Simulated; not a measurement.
input.yaml

```yaml
crystal:
  lattice:
    - [0.0, 2.9077732783, 2.9077732783]
    - [2.9077732783, 0.0, 2.9077732783]
    - [2.9077732783, 2.9077732783, 0.0]
  atoms:
    - { symbol: Li, position: [0.125, 0.125, 0.125] }
    - { symbol: Li, position: [0.875, 0.875, 0.875] }
hamiltonian:
  xc: pbesol
  pseudopotentials:
    kind: paw
    paw:
      Li: "pseudopotentials/Li.paw"
basis:
  ecutwfc: 420
  fft_grid_basis: typed
kpoints:
  mp_grid: { grid: [10, 10, 10], shift: [0, 0, 0] }
magnetization:
  spin_polarized: false
scf:
  occupations: { method: fermi_dirac, width: 0.1 }
  lower_state_search: "off"
output:
  stress: true
```

and its output:

```
Warning: the record states the generating functional pbe (its physics header spells it `PBE`), which answers neither for hamiltonian.xc's functional nor for the pbesol family's — results may be inconsistent (PPs are generated against a specific XC)
Engine: dft, x86_64-unknown-linux-gnu
Pseudopotentials: kind: paw
Pseudopotential: Li, paw, valence charge 3, recommended cutoff 420 eV (normal) 
Functional definition: PBEsol
  exchange = pbesol_x
  correlation = pbesol_c
Crystal: 2 atoms, lattice volume = 49.171 Å³
Basis set: ecut = 420 eV, 941 PW (Γ)
Bands: 7, of which v1, the nominal top of the filled ones, is band 3 counted from 1 (2 counted from 0)
Symmetry: 48 space group operations
Space group: Fd-3m (ITA 227), of the structure as read, at distance tolerance 3.7e-5 Å
k-points: 47 of 1000
Non-local potential: Li, projectors of the file, l = 0: 3, l = 1: 2, l = 2: 1
PAW form: soft (Blöchl's): semilocal exchange-correlation on the pseudo side does not see the compensation charge
PAW one-centre angular grid: Li, 110 points (default); XC on 64 Gauss nodes
Initial density: superposition of atomic densities (neutral atoms: chi_scale 0, normalization atom), corrected by the library's trained network
Initial wavefunctions: pseudopotential atomic-orbital guess
Functional: x = pbesol(κ = 0.804, μ = 0.12345679012345678), c = pbesol(β = 0.046)
SCF iter   1: F=—  HF=-404.976206 eV  |F-HF|=—  |Δ(HF+E_count)|=         —  Δρ=2.51e-3  dr2=2.56e-3  ethr=1.77e-3  ⟨swp⟩=4.0  Hψ=2299  notcnv=0
SCF iter   2: F=—  HF=-404.974041 eV  |F-HF|=—  |Δ(HF+E_count)|=   2.17e-3  Δρ=1.33e-3  dr2=1.12e-3  ethr=4.27e-5  ⟨swp⟩=2.0  Hψ=807  notcnv=0
SCF iter   3: F=—  HF=-404.973443 eV  |F-HF|=—  |Δ(HF+E_count)|=   5.98e-4  Δρ=1.45e-4  dr2=2.30e-5  ethr=1.86e-5  ⟨swp⟩=2.5  Hψ=497  notcnv=0
SCF iter   4: F=—  HF=-404.973438 eV  |F-HF|=—  |Δ(HF+E_count)|=   5.65e-6  Δρ=3.37e-6  dr2=3.78e-9  ethr=3.83e-7  ⟨swp⟩=1.1  Hψ=332  notcnv=0
iter 5 did not close the SCF: its close was put off for the readings that it lacked (scf_convergence_deferred on its scf_iter line)
SCF iter   5: F=-404.973438 eV  HF=-404.973438 eV  |F-HF|=1.37e-10  |Δ(HF+E_count)|=   2.00e-9  Δρ=3.75e-7  dr2=4.43e-11  ethr=6.30e-11  ⟨swp⟩=2.1  Hψ=490  notcnv=0
SCF iter   6: F=-404.973438 eV  HF=-404.973438 eV  |F-HF|=5.68e-14  |Δ(HF+E_count)|=  1.44e-10  Δρ=1.74e-8  dr2=1.93e-13  ethr=1.00e-12  ⟨swp⟩=1.0  Hψ=943  notcnv=0
SCF 1 converged in 6 iterations: F = -404.973438 eV  dr2 = 1.93e-13
SCF converged after 6 iterations
Free energy (F): -404.973438 eV
Harris-Foulkes:  -404.973438 eV  (|F-HF|=5.68e-14)
Internal energy: -404.948224 eV  (E = F + TS)
E sigma→0 (E₀):  -404.960831 eV
Entropy (-TS):   -0.025213 eV (-12.607 meV/atom)
Fermi energy:    0.632925 eV
--- Per-component energies (eV) ---
  E_band       = -187.678373
  E_kinetic    = 41.648428
  E_local      = -288.707326  (includes V_loc(G=0)·N_el)
  E_nonlocal   = -66.399036
  E_hartree    = 86.921052
  E_xc         = -19.196048
  E_vxc        = -24.843523  (∫ρ·V_xc dr)
  E_paw        = -39.172983  (= ΣΔE_a)
  E_vpaw       = -23.219048  (= ΣTr[D̂ρ^β])
  E_aug_tail   = 0.000034  (compensation charges beyond the density's cutoff)
  E_ewald      = -120.042344
  E_smearing   = -0.025213  (= −TS)
  E_closure    = 0.000000  (closes the sum)
  Σ components = -404.973438   (vs F -404.973438, Δ=0.00e0)
--- Stress (GPa, compression-positive) ---
        0.226506      -0.000000       0.000000
        0.000000       0.226506      -0.000000
       -0.000000      -0.000000       0.226506
  P = ⅓ Tr σ = 0.2265 GPa (2.265 kbar)
```

Cost: the PBEsol equation of state behind this (2 atoms in its input) took 0.36 s on 2 threads (processor not recorded). The program was a development build.
